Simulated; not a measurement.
BaBr2 (3R-MoS2 type), relaxed with r2SCAN+rVV10, was run under altered settings. All numbers are computed, without spin polarisation but where a row says otherwise.

```
Ba Br
1.0
     2.31648    1.33742    6.51410
    -2.31648    1.33742    6.51410
     0.00000   -2.67484    6.51410
Ba Br
1 2
Direct
  0.00039 0.00039 0.00039
  0.42645 0.42645 0.42645
  0.23982 0.23982 0.23982
```

The base run's other keys:
```yaml
kpoints:
  mp_grid: { grid: [4, 4, 4] }
hamiltonian:
  xc: hse06
scf:
  occupations: { method: fixed }
  n_extra_bands: 4
```

It takes 17 iterations with 2337 plane waves at 420 eV and 13 k points, and leaves a mean stress of +0.62 GPa. The gap over this mesh is 4.663 eV. It ran on 4 threads of Arm Neoverse N1, with other jobs on the host.

Outcomes, with energy and stress as changes against the base:
```csv
setting,outcome,ΔF (meV/atom),Δ mean stress (GPa),gap on the mesh (eV),iterations,wall time
hamiltonian.xc: hf,converged,–,+3.0,10.762,23,68 s
"PBE hybrid, exx coeff 0.15, omega 0.1 1/Å",converged,–,+0.1,4.433,13,51 s
"PBE hybrid, exx coeff 0.75, omega 0.1 1/Å",converged,–,-0.6,7.936,21,64 s
scf.exx.ecutfock_ratio: 2,converged,0.0,0.0,4.663,17,53 s
"PBE hybrid, exx coeff 1.5, omega 0.1 1/Å",refused,–,–,–,–,0.02 s
hamiltonian.dispersion: d4,converged,-201,-0.9,4.663,17,63 s
```
A dash marks a value that wasn't obtained or can't be compared. Stress is positive in compression. The base took 55 s.

- hamiltonian.xc: hf. The mean stress moves by +3.0 GPa and the gap on the mesh by +6.099 eV (to 10.762). It's another functional on the same cell, so totals aren't comparable.
- PBE hybrid, exx coeff 0.15, omega 0.1 1/Å. That is 15 % exact exchange, screened with ω = 0.1 1/Å, against HSE06's 25 % screened at 0.208 1/Å. The mean stress moves by +0.1 GPa and the gap on the mesh by -0.230 eV (to 4.433). Totals of different functionals aren't comparable. The program warns that on this mesh the truncation of the exchange isn't bounded, so part of the change can be an error of the mesh.
- PBE hybrid, exx coeff 0.75, omega 0.1 1/Å. That is 75 % exact exchange, screened with ω = 0.1 1/Å, against HSE06's 25 % screened at 0.208 1/Å. The mean stress moves by -0.6 GPa and the gap on the mesh by +3.273 eV (to 7.936). Totals of different functionals aren't comparable. The program warns that on this mesh the truncation of the exchange isn't bounded, so part of the change can be an error of the mesh.
- PBE hybrid, exx coeff 1.5, omega 0.1 1/Å. The input is refused before any iteration. Error: invalid value for `hamiltonian.xc.exx.coeff`: must be finite and in (0, 1]; got 1.5
- hamiltonian.dispersion: d4. The free energy moves by -201 meV an atom, the mean stress by -0.9 GPa and the gap on the mesh by 0.000 eV (to 4.663). A pairwise correction adds to energy, forces and stress and leaves the bands alone.

Within 1 meV an atom, 0.1 GPa and 0.005 eV of the base stay: scf.exx.ecutfock_ratio: 2.

Spin-orbit coupling is left out.

The program warns that its thresholds are loose for a hybrid's stress.
